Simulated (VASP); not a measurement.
VASP 6.6.1 run: BaF₂

INCAR

```
ISIF = 2
NSW = 0
LREAL = .FALSE.
ISMEAR = -1
ENCUT = 600
NBANDS = 19
EDIFF = 1E-7
PREC = Accurate
ISYM = 3
LCHARG = .FALSE.
SIGMA = 0.02
LASPH = .TRUE.
GGA = PE
LWAVE = .FALSE.
IBRION = -1
NELM = 59
```

KPOINTS

```
KPOINTS created by Atomic Simulation Environment
0
Gamma
8 8 8
0 0 0
```

POSCAR

```
Ba F
 1.0000000000000000
     0.0000000000000000    2.9732772210000000    2.9732772210000000
     2.9732772210000000    0.0000000000000000    2.9732772210000000
     2.9732772210000000    2.9732772210000000    0.0000000000000000
 Ba  F
   1   2
Cartesian
  0.0000000000000000  0.0000000000000000  0.0000000000000000
  1.4866386105000000  1.4866386105000000  1.4866386105000000
  4.4599158315000000  4.4599158315000000  4.4599158315000000
```

The recommended PBE PAW datasets give the neutral cell 24 valence electrons.

Command

```
mpirun -np 1 vasp_std
```

How does this run end, and what does it give?

VASP stopped with an error.

OSZICAR

```
N       E                     dE             d eps       ncg     rms          rms(c)
DAV:   1     0.156871677385E+03    0.15687E+03   -0.14389E+04  1102   0.134E+03
DAV:   2    -0.108431715688E+02   -0.16771E+03   -0.16226E+03  1415   0.284E+02
DAV:   3    -0.184297224029E+02   -0.75866E+01   -0.75555E+01  1429   0.583E+01
DAV:   4    -0.185218179549E+02   -0.92096E-01   -0.91994E-01  1322   0.632E+00
DAV:   5    -0.185237835622E+02   -0.19656E-02   -0.19655E-02  1295   0.702E-01
```

Standard output (part)

```
POSCAR found type information on POSCAR BaF
 POSCAR found :  2 types and       3 ions
 LDA part: xc-table for (Slater+PW92), standard interpolation
 POSCAR, INCAR and KPOINTS ok, starting setup
 WAVECAR not read
 entering main loop
|                     _     ____    _    _    _____     _                     |
|                    | |   | |_) | | |  | | | |  __    | |                    |
|                    |_|   |  _ <  | |  | | | | |_ |   |_|                    |
|                     _    | |_) | | |__| | | |__| |    _                     |
|     internal error in CHECK_FULL_KPOINTS: KPOINTS_FULL not properly         |
|     initialised                                                             |
|     If you are not a developer, you should not encounter this problem.      |
|     Please submit a bug report.                                             |
```

Run time: the VASP run behind this (3 atoms in its input) lasted 9.1 s of wall time on one MPI rank of Intel Xeon Platinum 8488C. The host was shared with other jobs.
